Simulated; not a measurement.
Guessed and relaxed cells of Zr₅N₂

The guess for Zr₅N₂ was proposed by analogy with related compounds (R-3m, No. 166). Its size is a guess.

start.xyz

```xyz
7
Lattice="1.6000 0.9238 12.3333 -1.6000 0.9238 12.3333 0.0000 -1.8475 12.3333" Properties=species:S:1:pos:R:3 pbc="T T T"
Zr    0.0000    0.0000   22.2000
Zr    0.0000    0.0000    7.4000
Zr    0.0000    0.0000   14.8000
Zr    0.0000    0.0000   29.6000
Zr    0.0000    0.0000    0.0000
N     0.0000    0.0000   33.3000
N     0.0000    0.0000    3.7000
```

These are results of DFT PBE, scalar-relativistic, plane waves, PAW, not measurements. Cutoff 420 eV, Gaussian smearing, Γ-centred meshes. Cell and atoms relax first on a coarse mesh, the cell is then made exact in the group found at 0.06 to 0.08 Å, and last on a converged mesh; the steps can't lower the symmetry of their start. No spin polarisation.

end.xyz

```xyz
7
Lattice="1.6325 0.9425 13.2493 -1.6325 0.9425 13.2493 0.0000 -1.8850 13.2493" Properties=species:S:1:pos:R:3 pbc="T T T"
Zr    0.0000    0.0000   23.7869
Zr    0.0000    0.0000    8.0247
Zr    0.0000    0.0000   15.9611
Zr    0.0000    0.0000   31.7233
Zr    0.0000    0.0000    0.0000
N     0.0000    0.0000   35.7657
N     0.0000    0.0000    3.9823
```

The symmetry stays R-3m (No. 166). The volume per atom grows by 11.8 %, from 15.6 to 17.5 Å³. The shortest distance goes from 2.22 Å (Zr–N) to 2.26 Å (Zr–N).

* Volume per atom: 17.47 Å³
* Density: 6.57 g/cm³
* Formation energy: −0.99 eV/atom
* Gap on the 12×12×12 mesh of the 7-atom cell: 0 eV (a metal)

Formation energies are uncorrected and refer to the elements' standard structures at the same level (N₂ as a molecule).

The last run used Gaussian smearing of 0.10 eV. A structure relaxed within its symmetry needn't be a true minimum. Another cell of the same search, in P6_3/mmc, lies 12 meV/atom lower, so this cell isn't the stable form at this level.

Wall time of the runs, where recorded: PBE single point (7 atoms), 25 s; PBE cell relaxation (3 runs, 7 to 14 atoms), 32 s to 3.4 min each. They ran on one thread of Intel Xeon 6975P-C (Granite Rapids). Launch command: `dft run input.yaml --threads 1 --pin off --max-ram 2560MiB --backend cpu --events-out ev --progress --plain --runs-dir out`. This isn't a like-for-like benchmark. The hosts were shared, so the times are rough. The program was a development build.
